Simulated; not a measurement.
**Elastic constants of CdGa: input and output**

Computed with DFT PBE, scalar-relativistic, plane waves, PAW.

It can be run as:
```bash
dft run input.yaml --threads 1 --pin off --backend cpu --events-out ev --progress --plain --runs-dir out  # memory cap (--max-ram) not shown
```

Input (bare energies are in eV):
```yaml
crystal:
  lattice:
    - [3.5217358166, 0.0, 0.0]
    - [0.0, 3.5217358166, 0.0]
    - [0.0, 0.0, 3.5217358166]
  atoms:
    - { symbol: Cd, position: [0.5, 0.5, 0.5] }
    - { symbol: Ga, position: [0.0, 0.0, 0.0] }
basis:
  ecutwfc: 420
kpoints:
  mp_grid: { grid: [12, 12, 12] }
hamiltonian:
  xc: pbe
scf:
  occupations: { method: fermi_dirac, width: 0.15 }
output:
  forces: true
  stress: true
  eigenvalues: true
elastic:
  mode: relaxed_ion
  amplitude: 0.005
```

From the output:
```
--- Elastic constants: 2 strain directions × 4 members + reference (group order 48) ---
  dense FFT box of the reference and of every strained cell: 24×24×24
  strains applied: 11, 23; error gains: componentwise 1.00 (the most a stress slope's error grows in a printed constant), spectral 1.73 (1 for all six strains in a standard setting)
  C = ∂σ_k/∂η_j (tension-positive GPa; Voigt order 11 22 33 23 13 12):
        41.444     42.693     42.693     -0.000     -0.000     -0.000
        42.693     41.444     42.693     -0.000     -0.000     -0.000
        42.693     42.693     41.444     -0.000     -0.000     -0.000
        -0.000      0.000      0.000      7.434      0.000      0.000
         0.000      0.000     -0.000      0.000      7.434      0.000
         0.000     -0.000      0.000      0.000     -0.000      7.434
  reference stress σ⁰ (GPa):      0.001      0.001      0.001     -0.000     -0.000     -0.000
  C* (energy form; C + prestress term) asymmetry max|C*_kj − C*_jk| = 1.421e-14 GPa — a small one proves nothing (zero by symmetry where the batch's group is 432, −43m or m−3m); a large one is finite-difference/SCF noise where every solve ...
  moduli (Voigt/Reuss/Hill, GPa): K = 42.28/42.28/42.28   G = 4.21/-1.79/1.21   E = 3.60   ν = 0.486
  mechanically stable: NO (min eigenvalue of sym C = -1.25 GPa)
  strain η (Voigt 11):  stress-route row diagonal C_11 = 41.44 GPa, energy-path curvature d²(F+E_count+ΔE)/dδ²/Ω₀ = 41.49 GPa
    cells at ±δ against ±2δ: C11 41.38 and 41.17 GPa, apart by 0.48 % of the column's largest entry
         δ    σ_11 (GPa) F (eV) n_scf n_hpsi n_pw
    -1.000e-2      -0.4065      -12037.3441603      10   93335    876   relax 0 steps, max|allowed force component| 2.60e-29 eV/Å
    -5.000e-3      -0.2045      -12037.3445782       7   82214    876   relax 0 steps, max|allowed force component| 5.10e-28 eV/Å
     5.000e-3       0.2092      -12037.3445731       7   85349    880   relax 0 steps, max|allowed force component| 6.21e-30 eV/Å
     1.000e-2       0.4170      -12037.3441478       8   75553    884   relax 0 steps, max|allowed force component| 6.31e-30 eV/Å
  strain η (Voigt 23):  stress-route row diagonal C_44 = 7.43 GPa, energy-path curvature d²(F+E_count+ΔE)/dδ²/Ω₀ = 7.46 GPa
    cells at ±δ against ±2δ: C44 7.45 and 7.48 GPa, apart by 0.48 % of the column's largest entry
         δ    σ_23 (GPa) F (eV) n_scf n_hpsi n_pw
    -1.000e-2      -0.0748      -12037.3446167       9  129241    878   relax 0 steps, max|allowed force component| 8.89e-29 eV/Å
    -5.000e-3      -0.0372      -12037.3446911       6  133677    876   relax 0 steps, max|allowed force component| 1.24e-29 eV/Å
     5.000e-3       0.0372      -12037.3446911       6  130640    876   relax 0 steps, max|allowed force component| 1.24e-29 eV/Å
     1.000e-2       0.0748      -12037.3446167       9  122950    878   relax 0 steps, max|allowed force component| 3.90e-28 eV/Å
```

The cell was built by swapping an element in a database structure (itself possibly hypothetical) and relaxing; it need not be the stable form of this composition. In a metal, frequencies and elastic constants depend on the k mesh and the smearing, soft modes and shear constants most.

As the tensor has a negative eigenvalue, the Reuss and Hill moduli of a polycrystal, and E and ν formed from them, have no physical meaning here.

The least eigenvalue is -1.2 GPa; in a metal on this mesh the verdict on stability isn't firm within about 20 GPa or a tenth of the bulk modulus.

Time and hardware: the PBE elastic-constant run behind this (2 atoms in its input) took 1.9 min on one thread (processor not recorded). The program was a development build.
